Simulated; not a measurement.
Computed with DFT PBE, scalar-relativistic, plane waves, PAW. All cells share a 420 eV cutoff and Γ-centred k meshes spaced at most about 0.3 Å⁻¹ (about 0.25 or finer for metals, 2π included). No spin polarisation.

All energies are static (0 K, no zero-point motion).

Compare these two cells of Ca₄YB₄, each relaxed at this level.

1.

```xyz
9
Lattice="5.6450 0.0000 0.0000 -2.8225 4.8887 0.0000 0.0000 0.0000 7.5964" Properties=species:S:1:pos:R:3 pbc="T T T"
Ca    0.0000    3.2592    5.8460
Ca    2.8225    1.6296    1.7504
Ca    0.0000    3.2592    1.7504
Ca    2.8225    1.6296    5.8460
Y     0.0000    0.0000    0.0000
B     2.8225    0.0000    3.7982
B    -1.4113    2.4444    3.7982
B     1.4113    2.4444    3.7982
B     0.0000    0.0000    3.7982
```

2.

```xyz
9
Lattice="-2.8630 2.8630 6.5876 2.8630 -2.8630 6.5876 2.8630 2.8630 -6.5876" Properties=species:S:1:pos:R:3 pbc="T T T"
Ca   -1.0827    1.0827    8.5170
Ca    1.0827    1.0827    4.6583
Ca    1.7803    1.7803   -1.9293
Ca    1.0827   -1.0827    8.5170
Y     0.0000    0.0000    0.0000
B     0.0000    2.8630    0.0000
B     2.8630    0.0000    0.0000
B     0.0000    0.0000    2.5066
B     0.0000    0.0000   10.6687
```

Question: Which would you expect to be lower, and how large is the difference?

Answer: Cell 2 is lower, by 0.49 eV/atom. Cell 1 has space group P6/mmm (No. 191), 23.3 Å³/atom and no gap on its mesh; cell 2 has space group I-42m (No. 121), 24.0 Å³/atom and no gap. Counting B atoms around Ca and Y (those within 1.25 times the shortest such distance or 1.15 times the sum of covalent radii, 1.27 where that leaves under three; a plus sign parts nearer from farther groups; the shortest distance is added where it exceeds 1.18 times the sum of covalent radii), cell 1 has Ca 3, Y 2+12 from 3.8 Å and cell 2 has Ca 4, Y 2+4. Even the lower one lies +0.89 eV/atom against the reference forms of the elements (uncorrected), so neither is stable at this level. In cell 1, Ca has 3 B at 2.62 Å, 3 Ca at 3.26 Å, 1 Ca at 3.50 Å and 3 Y at 3.70 Å; Y has 12 Ca at 3.70 Å and 2 B at 3.80 Å; B on a site of symmetry mmm has 4 Ca at 2.62 Å and 6 B at 2.82 Å; 1 more site not described. In cell 2, Ca has 2 B at 2.58–2.64 Å, 2 B at 2.84 Å, 1 Ca at 3.06 Å and 1 Y at 3.17 Å; Y is surrounded by 2 B at 2.51 Å, 4 B at 2.86 Å and 4 Ca at 3.17 Å; around B on a site of symmetry 222 lie 4 Ca at 2.84 Å and 2 Y at 2.86 Å; 1 more site not described. Both come from invented guesses. Shaken at random and relaxed again, cell 1 falls into a cell with space group C2/m (No. 12), 1.31 eV/atom lower and the lowest form computed, so it is a saddle point or a shallow minimum.

Cells without such a test can be saddle points. Some structure types and database cells were kept out of the candidates from the start, so a known form may be missing.
